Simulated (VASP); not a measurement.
Crystal: CrTe2.

```
Cr Te
1.0
     3.87757    0.00000    0.00000
    -1.93879    3.35808    0.00000
     0.00000    0.00000    6.25533
Cr Te
1 2
Direct
  0.00000 0.00000 0.00000
  0.33333 0.66667 0.25200
  0.66667 0.33333 0.74800
```

The cell was built by a generator and isn't the measured one.

Base run:

* Program: VASP 6.6.1
* Functional: LDA
* Potentials or basis: VASP PAW LDA potentials, release 64 (Cr_pv, Te)
* Cutoff: 520 eV
* k mesh: 6 × 6 × 3
* Occupations: gaussian, width 0.05 eV
* Spin: collinear spin, ferromagnetic start
* Starting moments: [3.0, 0.0, 0.0] μB
* Hubbard terms: Cr d U = 8 eV

Its results: band gap on the k mesh none (metal or under the smearing width); pressure 0.0 GPa; net moment 3.05 μB per cell; site moments Cr +3.78; Te -0.27 μB; largest force 0.213 eV/Å.

Problem. The run is repeated on the same cell with these changes: hubbard terms from Cr d U = 8 eV to Cr d U = 4 eV; further incar settings from ALGO = Normal; EDIFF = 1e-06 to ALGO = Normal; EDIFF = 1e-07. What comes out?

Solution. Band gap on the k mesh none (metal or under the smearing width); pressure -3.3 GPa; net moment 2.94 μB per cell; site moments Cr +3.37; Te -0.20 μB; largest force 0.243 eV/Å.

Caveats: a cell with one magnetic atom can't hold antiferromagnetic order, which such compounds often take; the U is typed as a test and isn't derived for this compound.

Timing: of two timed runs behind this (LDA+U single point; inputs of 3 atoms), the shorter needed 52 s of wall time and the longer 55 s, on one MPI rank of Intel Xeon Platinum 8488C (Sapphire Rapids). Launch command: `mpirun -np 1 vasp_std > vasp.out`. The hosts were shared, so the times are rough.
